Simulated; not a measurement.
# Zr-91 nuclear quadrupole resonance in ZrO2 at a changed volume

Cell: a structure deposited in the COD, relaxed with PBE at fixed cell and then changed (volume scaled by 1.02, ions relaxed).

Space group Pca2_1 (No. 29); a = 5.2948, b = 5.1016, c = 5.1106 Å.

| site | Wyckoff | site symmetry | x | y | z |
| --- | --- | --- | --- | --- | --- |
| Zr | 4a | 1 | 0.9696 | 0.7339 | 0.7512 |
| O5 | 4a | 1 | 0.6348 | 0.9332 | 0.8942 |
| O9 | 4a | 1 | 0.7716 | 0.4642 | 0.9987 |

One atom of each set is listed.

Method: Kohn–Sham DFT, PBE, plane waves and PAW, scalar-relativistic, 420 eV cutoff, Γ-centred 6×6×6 k-points, Fermi–Dirac smearing 0.02 eV.

Zr-91: I = 5/2, Q = -176.0 mb (year-2017 value). Static lattice, zero field.

Question: Predict the zero-field Zr-91 lines of each site.

Answer: For I = 5/2 and η = 0 the lines are 3|C_Q|/20 and twice that; η pulls their ratio below 2. At large η the states mix, and weaker lines appear at sums of the main ones; lines under 5 % of the strongest are left out.

| site | atoms | V_zz (10²¹ V/m²) | C_Q (MHz) | η | line frequencies (MHz) |
| --- | --- | --- | --- | --- | --- |
| Zr | 4 | -4.22 | 18.0 | 0.80 | 4.14, 4.91, 9.05 |

Without spin–orbit coupling (the program notes it for Zr) the gradients can shift by some per cent, and by up to a factor of two, as the program warns.

The relaxation (6 steps) took 17 s of wall time (65 s of CPU time) and 0.9 GiB at its peak, on 4 threads of AMD EPYC 9R45 (Zen 5) (x86_64; 16 cores open to the job, memory cap 8.0 GiB, no GPU), a shared host with a load of 0.2 a core.
